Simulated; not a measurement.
Method: DFT PBE, scalar-relativistic, plane waves, PAW. Settings: cutoff 420 eV, Γ-centred meshes spaced at most about 0.3 Å⁻¹, and about 0.25 Å⁻¹ or finer for metals (2π included), Gaussian smearing. No spin polarisation in the final relaxations.

All energies are static (0 K, no zero-point motion). All come from trial cells, and lower structures may exist.

Question: Which of these relaxed structures of SiB₄W is the lowest in energy?
1.

```xyz
6
Lattice="2.9971 0.0000 0.0000 -1.4986 2.5956 0.0000 0.0000 0.0000 6.9945" Properties=species:S:1:pos:R:3 pbc="T T T"
Si    0.0000    0.0000    3.4973
B     0.0000    1.7304    5.2796
B     0.0000    1.7304    1.7149
B     1.4986    0.8652    5.2796
B     1.4986    0.8652    1.7149
W     0.0000    0.0000    0.0000
```

2.

```xyz
6
Lattice="0.0000 2.9676 2.9676 2.9676 0.0000 2.9676 2.9676 2.9676 0.0000" Properties=species:S:1:pos:R:3 pbc="T T T"
Si    0.0000    0.0000    0.0000
B     2.3125    2.3125    2.3125
B     2.3125    3.6227    3.6227
B     3.6227    3.6227    2.3125
B     3.6227    2.3125    3.6227
W     4.4514    4.4514    4.4514
```

3.

```xyz
6
Lattice="2.6349 0.0000 0.0000 0.0000 2.6349 0.0000 0.0000 0.0000 8.7094" Properties=species:S:1:pos:R:3 pbc="T T T"
Si    0.0000    0.0000    4.3547
B     0.0000    0.0000    6.4206
B     0.0000    0.0000    2.2888
B     1.3175    1.3175    7.0867
B     1.3175    1.3175    1.6227
W     0.0000    0.0000    0.0000
```

4.

```xyz
6
Lattice="2.9262 0.0000 0.0000 0.0000 2.9262 0.0000 0.0000 0.0000 6.6412" Properties=species:S:1:pos:R:3 pbc="T T T"
Si    1.4631    1.4631    3.3206
B     1.4631    0.0000    4.9051
B     0.0000    1.4631    1.7361
B     1.4631    0.0000    1.7361
B     0.0000    1.4631    4.9051
W     0.0000    0.0000    0.0000
```

Answer: 1. It has space group P6/mmm (No. 191); the next, 4, with space group P4/mmm (No. 123), lies 173 meV/atom higher. Counting B or Si atoms around W (for each partner element, those within 1.25 times its shortest distance or 1.15 times the sum of covalent radii, where it is the nearest in units of that sum or under 1.3; a plus sign parts groups by distance over the sum of covalent radii), the lowest has W 12+2 and the next has W 8. The lowest holds B–B nets (shortest 1.73 Å); in the next the shortest B–B distance is 2.07 Å, near bonding range too. Even the lowest lies +0.21 eV/atom against the elements.

Spin–orbit coupling, which can matter for W, is left out. Cells relaxed within their symmetry can be saddle points. Some types were kept out of the candidates beforehand, so the set may lack a known form.

Time and hardware: 4 of the runs behind this (PBE cell relaxation; inputs of 6 atoms) needed 45 s to 2.3 min of wall time each, on one thread of Intel Xeon at 2.5 GHz (Skylake/Cascade Lake). Launch command: `dft run input.yaml --threads 1 --pin off --max-ram 2560MiB --backend cpu --events-out ev --progress --plain --runs-dir out`. The hosts were shared with other jobs. The program was a development build.
